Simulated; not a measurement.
## Two states of VN

```xyz
4
Lattice="2.1413 2.1413 0.0000 -2.1413 2.1413 0.0000 0.0000 0.0000 4.2827" Properties=species:S:1:pos:R:3 pbc="T T T"
V     0.0000    0.0000    0.0000
V     0.0000    2.1413    2.1413
N     0.0000    0.0000    2.1413
N     0.0000    2.1413    0.0000
```

The numbers come from plane-wave PAW DFT: PBE, with U_eff = 1.87 eV on V d (all-electron-ortho-atomic projectors), 420 eV, 7×7×5 Γ-centred k points, fermi-dirac occupations (width 0.0121 eV). Nothing was relaxed.

State A: V1 up, V2 up (collinear spin). State B: V1 up, V2 down (collinear spin).

Which state is lower, and how do they differ?

State B is lower by 79.0 meV an atom at zero smearing.

```tsv
state	free energy (meV/atom)	largest moment in a small sphere (μB)	net moment (μB/cell)	gap on mesh (eV)	pressure (GPa)	largest force (eV/Å)
A	79.1	1.49	3.55	metal	-10.6	0.00
B	0.0	1.34	0.00	metal	-13.0	0.00
```

Origin: a known structure type with other elements, at an estimated volume, so it need not be a known compound. Caveats: another magnetic order, which this cell may not hold, can open a gap; atoms or cell far from equilibrium.

Timing: of two timed runs behind this (inputs of 4 atoms), the shorter took 33 s of wall time and the longer 34 s, on one thread (processor not recorded). The program was a development build.
